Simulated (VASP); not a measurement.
# NiO (P-6m2) in VASP: notebook

One crystal, NiO, is run at these levels: r2SCAN+U; tasks: single point.

Program: VASP 6.6.1. These are calculated values, not measurements. Logs are shortened: lines on timing, memory, paths and dates and some standing lists are left out, and cuts for length are marked.

## Step 1: The crystal as given

It takes space group P-6m2 (No. 187, hexagonal). The conventional cell has a = 2.783 Å, b = 2.783 Å, c = 2.716 Å, α = 90.00°, β = 90.00°, γ = 120.00°. Around Ni (site symmetry -6m2) lie 6 O at 2.10 Å. O (site symmetry -6m2) has 6 Ni at 2.10 Å as nearest neighbours.

Measurements of this composition are mostly on another form, of space group No. 225.

## Step 2: Single point, r2SCAN+U

INCAR

```
SYSTEM = NiO
ALGO = Normal
EDIFF = 1E-6
ENCUT = 520
ISIF = 2
ISMEAR = 0
LASPH = .TRUE.
LCHARG = .TRUE.
LDAU = .TRUE.
LDAUJ = 0 0
LDAUL = 2 -1
LDAUPRINT = 1
LDAUTYPE = 2
LDAUU = 3 0
LELF = .TRUE.
LMAXMIX = 4
LMIXTAU = .TRUE.
LREAL = .FALSE.
LVHAR = .TRUE.
LWAVE = .FALSE.
METAGGA = R2SCAN
NELM = 120
PREC = Accurate
SIGMA = 0.05
```

KPOINTS

```
k-points
0
G
  8 8 7
  0 0 0
```

POSCAR

```
NiO
1.0
    2.7830607900      0.0000000000      0.0000000000
   -1.3915303900      2.4102013400      0.0000000000
    0.0000000000      0.0000000000      2.7161294400
Ni O
1 1
Direct
    0.0000000000      0.0000000000      0.0000000000
    0.6666666667      0.3333333333      0.5000000000
```

Potentials or basis: VASP PAW PBE potentials, release 64 (Ni, O).

Started as:

```console
$ cat potpaw_PBE.64/Ni/POTCAR potpaw_PBE.64/O/POTCAR > POTCAR
$ mpirun -np 1 vasp_std > vasp.out
```

OUTCAR:

```text
SYSTEM = NiO
   EDIFF = 1E-6
   ENCUT = 520
   ISIF = 2
   ISMEAR = 0
   LASPH = .TRUE.
   LREAL = .FALSE.
   METAGGA = R2SCAN
   NELM = 120
   PREC = Accurate

 ion  position               nearest neighbor table
   1  0.000  0.000  0.000-   2 2.10   2 2.10   2 2.10   2 2.10   2 2.10   2 2.10
   2  0.667  0.333  0.500-   1 2.10   1 2.10   1 2.10   1 2.10   1 2.10   1 2.10

  LATTYP: Found a hexagonal cell.
 ALAT       =     2.7830607900
 C/A-ratio  =     0.9759504535

  Lattice vectors:

 A1 = (   2.7830607900,   0.0000000000,   0.0000000000)
 A2 = (  -1.3915303900,   2.4102013400,   0.0000000000)
 A3 = (   0.0000000000,   0.0000000000,   2.7161294400)

Analysis of symmetry for initial positions (statically):
=====================================================================
 Subroutine PRICEL returns:
 Original cell was already a primitive cell.

 Routine SETGRP: Setting up the symmetry group for a
 hexagonal supercell.

 Subroutine GETGRP returns: Found 12 space group operations
 (whereof 12 operations were pure point group operations)
 out of a pool of 24 trial point group operations.

The static configuration has the point symmetry D_3h.

Analysis of symmetry for dynamics (positions and initial velocities):
=====================================================================
 Subroutine PRICEL returns:
 Original cell was already a primitive cell.

 Routine SETGRP: Setting up the symmetry group for a
 hexagonal supercell.

 Subroutine GETGRP returns: Found 12 space group operations
 (whereof 12 operations were pure point group operations)
 out of a pool of 24 trial point group operations.

The dynamic configuration has the point symmetry D_3h.

 Subroutine INISYM returns: Found 12 space group operations
 (whereof 12 operations are pure point group operations),
 and found     1 'primitive' translations

----------------------------------------------------------------------------------------

                                     Primitive cell

  volume of cell :      18.2191

  direct lattice vectors                    reciprocal lattice vectors
     2.783060790  0.000000000  0.000000000     0.359316621  0.207451548  0.000000000
    -1.391530390  2.410201340  0.000000000     0.000000000  0.414903097  0.000000000
     0.000000000  0.000000000  2.716129440     0.000000000  0.000000000  0.368170966

  length of vectors
     2.783060790  2.783060784  2.716129440     0.414903096  0.414903097  0.368170966

  position of ions in fractional coordinates (direct lattice)
     0.000000000  0.000000000  0.000000000
     0.666666667  0.333333333  0.500000000

  ion indices of the primitive-cell ions
   primitive index   ion index
                 1           1
                 2           2

----------------------------------------------------------------------------------------

 KPOINTS: k-points

Automatic generation of k-mesh.
 Grid dimensions read from file:
 generate k-points for:    8    8    7

 Generating k-lattice:

  Cartesian coordinates                     Fractional coordinates (reciprocal lattice)
     0.044914578  0.025931443  0.000000000     0.125000000 -0.000000000  0.000000000
     0.000000000  0.051862887  0.000000000     0.000000000  0.125000000  0.000000000
     0.000000000  0.000000000  0.052595852     0.000000000  0.000000000  0.142857143

  Length of vectors
     0.051862887  0.051862887  0.052595852

  Shift w.r.t. Gamma in fractional coordinates (k-lattice)
     0.000000000  0.000000000  0.000000000

 Subroutine IBZKPT returns following result:
 ===========================================

 Found     40 irreducible k-points:

 Following reciprocal coordinates:
            Coordinates               Weight
  0.000000  0.000000  0.000000      1.000000
  0.125000 -0.000000  0.000000      6.000000
  0.250000 -0.000000  0.000000      6.000000
  0.375000 -0.000000  0.000000      6.000000
  0.500000 -0.000000  0.000000      3.000000
  0.125000  0.125000  0.000000      6.000000
[... 16 lines left out ...]
  0.250000 -0.000000  0.285714     12.000000
  0.375000 -0.000000  0.285714     12.000000
 [... further k-points ...]
   k-points           NKPTS =     40   k-points in BZ     NKDIM =     40   number of bands    NBANDS=     12
   number of dos      NEDOS =    301   number of ions     NIONS =      2
   total plane-waves  NPLWV =  11520
   dimension x,y,z NGX =    24 NGY =   24 NGZ =   20
   dimension x,y,z NGXF=    48 NGYF=   48 NGZF=   40
   ions per type =               1   1
   NGX,Y,Z   is equivalent  to a cutoff of  14.34, 14.34, 12.24 a.u.
   NGXF,Y,Z  is equivalent  to a cutoff of  28.67, 28.67, 24.48 a.u.
 SYSTEM =  NiO
   PREC   = accura    normal or accurate (medium, high low for compatibility)
   ISTART =      0    job   : 0-new  1-cont  2-samecut
   ICHARG =      2    charge: 1-file 2-atom 10-const
   ISPIN  =      1    spin polarized calculation?
   LNONCOLLINEAR =      F non collinear calculations
   LSORBIT =      F    spin-orbit coupling
   LASPH  =      T    aspherical Exc in radial PAW
   ENCUT  =  520.0 eV  38.22 Ry    6.18 a.u.   5.17  5.17  5.05*2*pi/ulx,y,z
   NELM   =    120;   NELMIN=  2; NELMDL= -5     # of ELM steps
   EDIFF  = 0.1E-05   stopping-criterion for ELM
   LREAL  =      F    real-space projection
   EDIFFG = 0.1E-04   stopping-criterion for IOM
   NSW    =      0    number of steps for IOM
   IBRION =     -1    ionic relax: 0-MD 1-quasi-New 2-CG
   NFREE  =      0    steps in history (QN), initial steepest desc. (CG)
   ISIF   =      2    stress and relaxation
   ISYM   =      2    0-nonsym 1-usesym 2-fastsym
   POTIM  = 0.5000    time-step for ionic-motion
   TEBEG  =    0.0;   TEEND  =   0.0 temperature during run
   PSTRESS=    0.0 pullay stress
   NELECT =      16.0000    total number of electrons
   NUPDOWN=      -1.0000    fix difference up-down
   EMIN   =  10.00;   EMAX   =-10.00  energy-range for DOS
   EFERMI =   0.00;   METHOD = LEGACY
   ISMEAR =     0;   SIGMA  =   0.05  broadening in eV -4-tet -1-fermi 0-gaus
   EFERMI_NEDOS =   21; number of points for ismear=-14 and -15
   IALGO  =     38    algorithm
   IMIX   =      4    mixing-type and parameters
     AMIX     =   0.40;   BMIX     =  1.00
     AMIX_MAG =   1.60;   BMIX_MAG =  1.00
  volume/ion in A,a.u.               =       9.11        61.47
  Fermi-wavevector in a.u.,A,eV,Ry     =   1.567735  2.962590 33.440306  2.457793
  Thomas-Fermi vector in A             =   2.669871
   LORBIT       =      0    0 simple, 1 ext, 2 COOP (PROOUT), +10 PAW based schemes
 LDA+U is selected, type is set to LDAUTYPE =  2
   angular momentum for each species LDAUL =     2   -1
   U (eV)           for each species LDAUU =   3.0  0.0
   J (eV)           for each species LDAUJ =   0.0  0.0
   METAGGA = R2SCAN    functional components
   LHFCALC =     F    Hartree Fock is set to
   AEXX    =    0.0000 exact exchange contribution
   IVDW    =     0    specifies the selected vdW correction
   LEPSILON=     F    determine dielectric tensor
   LRPA    =     F    only Hartree local field effects (RPA)
 non-spin polarized calculation
 Gauss-broadening in eV      SIGMA  =   0.05
  energy-cutoff  :      520.00
  volume of cell :       18.22
 maximum number of plane-waves:       497
 NGX is ok and might be reduce to    24
   NGX = 11   NGY = 11   NGZ = 11

 number of electron      16.0000003 magnetization

 Free energy of the ion-electron system (eV)
  ---------------------------------------------------
  ext. energy  EPLUGINS =         0.00000000
  ---------------------------------------------------
  free energy    TOTEN  =       -22.04395394 eV

  energy without entropy =      -22.03659647  energy(sigma->0) =      -22.04027521

atom =   1  type =  1  l = 2

 onsite density matrix

spin component  1

  0.9323  0.0000 -0.0000  0.0000 -0.0000
  0.0000  0.6982 -0.0000  0.0000  0.0000
 -0.0000 -0.0000  0.9699 -0.0000 -0.0000
  0.0000  0.0000 -0.0000  0.6982  0.0000
 -0.0000  0.0000 -0.0000  0.0000  0.9323

spin component  2

  0.9323  0.0000 -0.0000  0.0000 -0.0000
  0.0000  0.6982 -0.0000  0.0000  0.0000
 -0.0000 -0.0000  0.9699 -0.0000 -0.0000
  0.0000  0.0000 -0.0000  0.6982  0.0000
 -0.0000  0.0000 -0.0000  0.0000  0.9323

 occupancies and eigenvectors

  o =  0.6982  v = -0.0000  0.9116 -0.0000 -0.4111  0.0000  0.0000  0.0000  0.0000  0.0000  0.0000      0.0000  0.0000  0.0000  0.0000  0.0000  0.0000  0.0000  0.0000  0.0000  0.0000
  o =  0.6982  v =  0.0000  0.0000  0.0000  0.0000  0.0000 -0.0000  0.9116 -0.0000 -0.4111  0.0000      0.0000  0.0000  0.0000  0.0000  0.0000  0.0000  0.0000  0.0000  0.0000  0.0000
  o =  0.6982  v =  0.0000 -0.4111  0.0000 -0.9116 -0.0000  0.0000  0.0000  0.0000  0.0000  0.0000      0.0000  0.0000  0.0000  0.0000  0.0000  0.0000  0.0000  0.0000  0.0000  0.0000
  o =  0.6982  v =  0.0000  0.0000  0.0000  0.0000  0.0000  0.0000 -0.4111  0.0000 -0.9116 -0.0000      0.0000  0.0000  0.0000  0.0000  0.0000  0.0000  0.0000  0.0000  0.0000  0.0000
  o =  0.9323  v =  0.0000  0.0000  0.0000  0.0000  0.0000 -0.8657  0.0000 -0.0000  0.0000 -0.5006      0.0000  0.0000  0.0000  0.0000  0.0000  0.0000  0.0000  0.0000  0.0000  0.0000
  o =  0.9323  v = -0.8657  0.0000 -0.0000  0.0000 -0.5006  0.0000  0.0000  0.0000  0.0000  0.0000      0.0000  0.0000  0.0000  0.0000  0.0000  0.0000  0.0000  0.0000  0.0000  0.0000
  o =  0.9323  v =  0.0000  0.0000  0.0000  0.0000  0.0000 -0.5006 -0.0000  0.0000 -0.0000  0.8657      0.0000  0.0000  0.0000  0.0000  0.0000  0.0000  0.0000  0.0000  0.0000  0.0000
  o =  0.9323  v = -0.5006 -0.0000  0.0000 -0.0000  0.8657  0.0000  0.0000  0.0000  0.0000  0.0000      0.0000  0.0000  0.0000  0.0000  0.0000  0.0000  0.0000  0.0000  0.0000  0.0000
  o =  0.9699  v = -0.0000  0.0000  1.0000 -0.0000 -0.0000  0.0000  0.0000  0.0000  0.0000  0.0000      0.0000  0.0000  0.0000  0.0000  0.0000  0.0000  0.0000  0.0000  0.0000  0.0000
  o =  0.9699  v =  0.0000  0.0000  0.0000  0.0000  0.0000 -0.0000  0.0000  1.0000 -0.0000 -0.0000      0.0000  0.0000  0.0000  0.0000  0.0000  0.0000  0.0000  0.0000  0.0000  0.0000

 number of electron      16.0000005 magnetization

 Free energy of the ion-electron system (eV)
  ---------------------------------------------------
  ext. energy  EPLUGINS =         0.00000000
  ---------------------------------------------------
  free energy    TOTEN  =       -16.88564926 eV

  energy without entropy =      -16.88396563  energy(sigma->0) =      -16.88480744

 E-fermi :   7.0296     XC(G=0): -13.4082

 val. band max:        7.0012554249   @ k =   0.1250   0.1250   0.0000
 cond. band min:       7.0767286936   @ k =   0.1250  -0.0000   0.1429
 fundamental gap:      0.0754732686
 Fermi energy:         7.0296378433

 k-point     1 :       0.0000    0.0000    0.0000
  band No.  band energies     occupation
      1     -14.1219      2.00000
      2       2.7740      2.00000
      3       2.7740      2.00000
      4       3.1736      2.00000
      5       3.6906      2.00000
      6       6.1821      2.00000
      7       6.1821      2.00000
      8       6.9145      1.99887
      9       6.9146      1.99886
     10       9.2892      0.00000
     11      23.0042      0.00000
     12      25.4275      0.00000

 k-point     2 :       0.1250   -0.0000    0.0000
  band No.  band energies     occupation
      1     -13.9614      2.00000
      2       2.1487      2.00000
      3       2.8647      2.00000
      4       3.3340      2.00000
      5       3.4506      2.00000
      6       6.1589      2.00000
      7       6.4627      2.00000
      8       6.5140      2.00000
      9       6.7828      2.00000
     10      10.2270      0.00000
     11      23.1227      0.00000
     12      23.3756      0.00000
[... 301 lines left out ...]
 k-point    23 :       0.2500   -0.0000    0.2857
  band No.  band energies     occupation
      1     -13.0958      2.00000
      2       0.5913      2.00000
      3       1.6656      2.00000
      4       2.9310      2.00000
      5       4.3416      2.00000
      6       5.4342      2.00000
      7       5.6820      2.00000
      8       6.7830      2.00000
      9       7.4671      0.00000
     10      13.8961      0.00000
     11      19.9290      0.00000
     12      22.3768      0.00000

 k-point    24 :       0.3750   -0.0000    0.2857
  band No.  band energies     occupation
      1     -12.7423      2.00000
      2       0.3298      2.00000
      3       1.2283      2.00000
      4       2.6951      2.00000
      5       4.4338      2.00000
      6       5.5934      2.00000
      7       5.7302      2.00000
      8       6.9804      1.83604
      9       7.5204      0.00000
     10      14.5790      0.00000
     11      18.3009      0.00000
     12      22.6991      0.00000

 [... further k-points ...]

------------------------ aborting loop because EDIFF is reached ----------------------------------------

  FORCE on cell =-STRESS in cart. coord.  units (eV):
  Direction    XX          YY          ZZ          XY          YZ          ZX
  --------------------------------------------------------------------------------------
  -------------------------------------------------------------------------------------
  Total       -1.1976927     -1.1976927     -2.0163852     -0.0000000      0.0000000      0.0000000
  in kB     -105.3245248   -105.3245244   -177.3199487     -0.0000002      0.0000000      0.0000000
  external PRESSURE =    -129.3229993 kB  Pullay stress =       0.0000000 kB

 VOLUME and BASIS-vectors are now :
 -----------------------------------------------------------------------------
  energy-cutoff  :      520.00
  volume of cell :       18.22
      direct lattice vectors                 reciprocal lattice vectors
     2.783060790  0.000000000  0.000000000     0.359316621  0.207451548  0.000000000
    -1.391530390  2.410201340  0.000000000     0.000000000  0.414903097  0.000000000
     0.000000000  0.000000000  2.716129440     0.000000000  0.000000000  0.368170966

 POSITION                                       TOTAL-FORCE (eV/Angst)
 -----------------------------------------------------------------------------------
      0.00000      0.00000      0.00000         0.000000     -0.000000      0.000000
      1.39153      0.80340      1.35806        -0.000000      0.000000      0.000000
 -----------------------------------------------------------------------------------
    total drift:                                0.000004     -0.000003      0.000000

  FREE ENERGIE OF THE ION-ELECTRON SYSTEM (eV)
  ---------------------------------------------------
  free  energy   TOTEN  =       -16.8856492642 eV

  energy  without entropy=      -16.8839656258  energy(sigma->0) =      -16.88480744
```

Run time: 34 s. Hardware: 1 thread of Intel Xeon Platinum 8488C (Sapphire Rapids), shared host; peak memory 0.14 GiB.

What came out:

```yaml
Free_energy: -16.8856 eV
Pressure: -12.9 GPa
Band_gap_on_the_k_mesh: none (metal or under the smearing width)
```

Eigenvalues of the final occupation matrices:
```
    site  spin  trace               eigenvalues
site 1 d     1   4.23  0.70 0.70 0.93 0.93 0.97
site 1 d     2   4.23  0.70 0.70 0.93 0.93 0.97
```

Caveat: the PAW data sets were made with another functional, which shifts forces and pressure a little; the run has no spin polarisation; U without spin polarisation on a metal has little footing.

## Step 3: Single point, r2SCAN+U

INCAR

```
PREC     = Accurate       # precision mode
ENCUT    = 520            # plane-wave cutoff, eV
EDIFF    = 1E-6           # SCF threshold, eV
ISMEAR   = 0              # smearing method
SIGMA    = 0.05           # smearing width, eV
LREAL    = False          # projectors in reciprocal space
LASPH    = True           # aspherical terms in the spheres
NELM     = 120            # most SCF steps
ALGO     = Normal         # electronic algorithm
ISIF     = 2              # what is computed and relaxed
LWAVE    = False          # write WAVECAR
LCHARG   = False          # write CHGCAR
LMAXMIX  = 4              # l up to which the mixer works
LDAU     = True           # DFT+U
LDAUTYPE = 2            
LDAUL    = 2 -1           # shell
LDAUU    = 2 0            # U, eV
LDAUJ    = 0 0          
LDAUPRINT= 1            
METAGGA  = R2SCAN         # meta-GGA
LMIXTAU  = True
```

KPOINTS

```
regular mesh
0
Gamma
  8 8 7
```

POSCAR is that of step 2.

Potentials or basis: VASP PAW PBE potentials, release 64 (Ni, O).

Started as:

```console
$ cat potpaw_PBE.64/Ni/POTCAR potpaw_PBE.64/O/POTCAR > POTCAR
$ mpirun -np 1 vasp_std > vasp.out
```

It took 29 s on 1 thread of Intel Xeon Platinum 8488C (Sapphire Rapids), shared host; peak memory 0.14 GiB.

It converged, with:

```yaml
Free_energy: -17.4725 eV
Pressure: -11.5 GPa
Band_gap_on_the_k_mesh: none (metal or under the smearing width)
```

Stress tensor (GPa, compression positive):
```
 -9.19   0.00   0.00
  0.00  -9.19   0.00
  0.00   0.00 -16.09
```

Levels at points of the mesh, in eV from the Fermi level:
| k point | band 5 | band 6 | band 7 | band 8 | band 9 | band 10 | band 11 | band 12 |
| --- | --- | --- | --- | --- | --- | --- | --- | --- |
| (0.00, 0.00, 0.00) | -3.43 | -0.88 | -0.88 | -0.05 | -0.05 | 2.13 | 16.06 | 18.30 |
| (0.50, 0.00, 0.00) | -3.14 | -1.04 | -1.04 | -0.78 | 0.79 | 7.14 | 10.40 | 16.43 |

Eigenvalues of the final occupation matrices:
```csv
site,spin,trace,eigenvalues
site 1 d,1,4.21,0.70 0.70 0.92 0.92 0.97
site 1 d,2,4.21,0.70 0.70 0.92 0.92 0.97
```

Caveat: the PAW data sets were made with another functional, which shifts forces and pressure a little; the run has no spin polarisation; U without spin polarisation on a metal has little footing.
